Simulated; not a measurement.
# LaSi2 (ThSi2 type): zero-pressure volume and bulk modulus with r²SCAN + D4

An exercise on one series of results from a longer session: the logs are not shown, and one member is left open.

Method: DFT r²SCAN + D4, scalar-relativistic, plane waves, PAW.

2 further runs of the same task are left out: 1 that didn't finish, 1 set aside as unsound or not needed. Runs told in other sessions of the task aren't counted.

## The starting structure

Symmetry: I4_1/amd, No. 141, tetragonal system. The conventional cell has a = 4.269 Å, b = 4.269 Å, c = 13.828 Å, α = 90.00°, β = 90.00°, γ = 90.00°. La (site symmetry -4m2) is surrounded by 12 Si at 3.13 to 3.24 Å. Si (site symmetry 2mm) is surrounded by 3 Si at 2.34 to 2.41 Å and 6 La at 3.13 to 3.24 Å.

Coordinates:

```xyz
6
Lattice="-2.1345 2.1345 6.9140 2.1345 -2.1345 6.9140 2.1345 2.1345 -6.9140" Properties=species:S:1:pos:R:3 pbc="T T T"
La    0.0000    0.0000    0.0000
La    0.0000    2.1345    3.4570
Si    0.0000    0.0000    5.7449
Si    2.1345    0.0000    2.2879
Si    2.1345    0.0000    4.6261
Si    0.0000    0.0000    8.0831
```

An earlier run on this cell at PBE gave 3.01 GPa at 21.000 Å³/atom (8×8×8 mesh), a metal on this mesh. The cell is compressed at this level.

The first run:

File input.yaml:

```yaml
crystal:
  lattice:
    - [-2.1344531029, 2.1344531029, 6.913994777]
    - [2.1344531029, -2.1344531029, 6.913994777]
    - [2.1344531029, 2.1344531029, -6.913994777]
  atoms:
    - { symbol: La, position: [0.0, 0.0, 0.0] }
    - { symbol: La, position: [0.75, 0.25, 0.5] }
    - { symbol: Si, position: [0.4154563618, 0.4154563618, 0.0] }
    - { symbol: Si, position: [0.1654563618, 0.6654563618, 0.5] }
    - { symbol: Si, position: [0.3345436382, 0.8345436382, 0.5] }
    - { symbol: Si, position: [0.5845436382, 0.5845436382, 0.0] }
basis:
  ecutwfc: 500
  ecutrho_ratio: 4
kpoints:
  mp_grid: { grid: [8, 8, 8] }
hamiltonian:
  xc: r2scan
  dispersion: d4
scf:
  occupations: { method: gaussian, width: 0.05 }
output:
  forces: true
  stress: true
  eigenvalues: true
relax:
  f_tol: 0.02
  max_steps: 40
  cell: { stress_tol: 0.2, fix: [volume] }
```

On the command line:

```sh
> dft run input.yaml --threads 8 --pin off --max-ram 12288MiB --backend cpu --events-out ev --progress --plain --runs-dir out
```

Among the steps run: At the given cell; Stepping to 21.374 Å³/atom; Stepping to 21.637 Å³/atom; Volume × 0.98 of the new zero; Volume × 1.02 of the new zero; Volume × 0.96 of the new zero; Volume × 1.04 of the new zero.

One table of the session follows, with a row left open; its other results are not shown here.

It belongs to the step «Energy and pressure against volume». 

```
volume (Å³/atom)  energy (meV/atom)  pressure (GPa)
          20.772               9.76            3.73
          21.204                  ?               ?
          21.637               0.00           -0.03
          22.070               2.27           -1.64
          22.503               8.73           -3.10
```

Q: Estimate the row for volume (Å³/atom) = 21.204 from the others.

Worked estimate for «energy (meV/atom)». A straight line through the neighbours (20.772, 9.76) and (21.637, 0.00) gives 9.76 + (0.00 − 9.76) × (21.204 − 20.772) / (21.637 − 20.772) = 4.89; a parabola fitted to 3 rows on both sides gives 2.50.

**Answer.** energy (meV/atom): 2.35; pressure (GPa): 1.76. In «energy (meV/atom)» the line misses by +2.54 and the parabola by +0.15.

Timing: 8 of the runs behind this (inputs of 6 atoms) took 12 to 28 s of wall time each (median 15 s), on 8 threads of Arm Neoverse V2. Among them: PBE fixed-volume relaxation, 13 s. The hosts were shared with other jobs. The program was a development build.
